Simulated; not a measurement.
The calculation used DFT PBE, scalar-relativistic, plane waves, PAW, and for the lanthanide a 4f-in-core norm-conserving potential. Settings: cutoff 690 eV, Γ-centred meshes spaced at most about 0.3 Å⁻¹, and about 0.25 Å⁻¹ or finer for metals (2π included), Gaussian smearing. No spin polarisation in the final relaxations.

Temperature and zero-point effects are left out.

Compare these two cells of SmAuSe3, each relaxed at this level.

A.

```yaml
crystal:
  lattice:
    - [5.05328, 0.00000, 0.00000]
    - [0.00000, 5.05328, 0.00000]
    - [0.00000, 0.00000, 5.05328]
  atoms:
    - { symbol: Sm, position: [0.50000, 0.50000, 0.50000] }
    - { symbol: Se, position: [0.50000, 0.00000, 0.00000] }
    - { symbol: Se, position: [0.00000, 0.50000, 0.00000] }
    - { symbol: Se, position: [0.00000, 0.00000, 0.50000] }
    - { symbol: Au, position: [0.00000, 0.00000, 0.00000] }
```

B.

```yaml
crystal:
  lattice:
    - [5.82707, 0.00000, 0.00000]
    - [-2.91354, 5.04639, 0.00000]
    - [0.00000, 0.00000, 5.79006]
  atoms:
    - { symbol: Sm, position: [0.00000, 0.00000, 0.50000] }
    - { symbol: Se, position: [0.50000, 0.00000, 0.50000] }
    - { symbol: Se, position: [0.00000, 0.50000, 0.50000] }
    - { symbol: Se, position: [0.50000, 0.50000, 0.50000] }
    - { symbol: Au, position: [0.00000, 0.00000, 0.00000] }
```

Question: Which is lower in energy, and by how much?

Answer: A is lower, by 128 meV/atom. A has the cubic perovskite type, space group Pm-3m (No. 221), 25.8 Å³/atom and no gap on its mesh; B has space group P6/mmm (No. 191), 34.1 Å³/atom and no gap. Counting Se atoms around Au and Sm (those within 1.25 times the shortest such distance or 1.15 times the sum of covalent radii, 1.27 where that leaves under three; the shortest distance is added where it exceeds 1.18 times the sum of covalent radii), A has Sm 12, Au 6 and B has Sm 6, Au 12 from 4.1 Å. The denser one is the lower, and pressure would at first widen the difference. In A, Sm has 12 Se at 3.57 Å; Se has 2 Au at 2.53 Å, 4 Sm at 3.57 Å and 8 Se at 3.57 Å; around Au lie 6 Se at 2.53 Å. In B, Sm is surrounded by 2 Au at 2.90 Å and 6 Se at 2.91 Å; around Se lie 2 Sm at 2.91 Å and 4 Se at 2.91 Å; Au has 2 Sm at 2.90 Å. Both come from invented guesses.

Spin–orbit coupling, which can matter for Au, is left out. Cells relaxed within their symmetry can be saddle points.

The lanthanide is trivalent by construction, without f bands, f moments or other valences.

Time and hardware: of two of the runs behind this (PBE cell relaxation; inputs of 5 atoms), the shorter took 3.3 min of wall time and the longer 3.8 min, on one thread of Arm Neoverse N1. Launch command: `dft run input.yaml --threads 1 --pin off --max-ram 2560MiB --backend cpu --events-out ev --progress --plain --runs-dir out`. The hosts were shared, and the program was a development build.
